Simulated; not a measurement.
Theory: DFT PBE, scalar-relativistic, plane waves, PAW. All cells share a 420 eV cutoff and Γ-centred k meshes spaced at most about 0.3 Å⁻¹ (about 0.25 or finer for metals, 2π included). No spin polarisation in the final relaxations.

These are static total energies at zero pressure.

Compare these two cells of ZnSe2, each relaxed at this level.

A. Space group P4_2/mnm (No. 136), tetragonal, a = 6.044 Å, c = 3.857 Å. Around Zn lie 4 Se at 2.49 Å and 2 Se at 2.69 Å; Se is surrounded by 2 Zn at 2.49 Å and 1 Zn at 2.69 Å.

B. Space group P4/mmm (No. 123), tetragonal, a = 4.157 Å, c = 3.808 Å. Around Zn lie 8 Se at 2.82 Å; Se is surrounded by 4 Zn at 2.82 Å and 4 Se at 2.94 Å.

Task: Which would you expect to be lower, and how large is the difference?

Result: B is lower, by 26 meV/atom. A has the rutile type, space group P4_2/mnm (No. 136), 23.5 Å³/atom and no gap on its mesh; B has space group P4/mmm (No. 123), 21.9 Å³/atom and no gap. Counting Se atoms around Zn (those within 1.25 times the shortest such distance or 1.15 times the sum of covalent radii), A has Zn 6 and B has Zn 8. The denser one is the lower, and pressure would at first widen the difference. Even the lower one lies +0.06 eV/atom against the reference forms of the elements (uncorrected), so neither is stable at this level. Both come from invented guesses. A third cell relaxed alike, in Pnnm, lies 0.36 eV/atom below the lower of the two.

A magnetic state wasn't ruled out in cells without spin, among them P4_2/mnm. Cells relaxed within their symmetry can be saddle points.

Time and hardware: 3 of the runs behind this (PBE cell relaxation; inputs of 3 to 6 atoms) took 61 s to 5.7 min of wall time each, on one thread of Intel Xeon at 2.7 GHz. Launch command: `dft run input.yaml --threads 1 --pin off --max-ram 2560MiB --backend cpu --events-out ev --progress --plain --runs-dir out`. The hosts were shared, so the times are rough. The program was a development build.
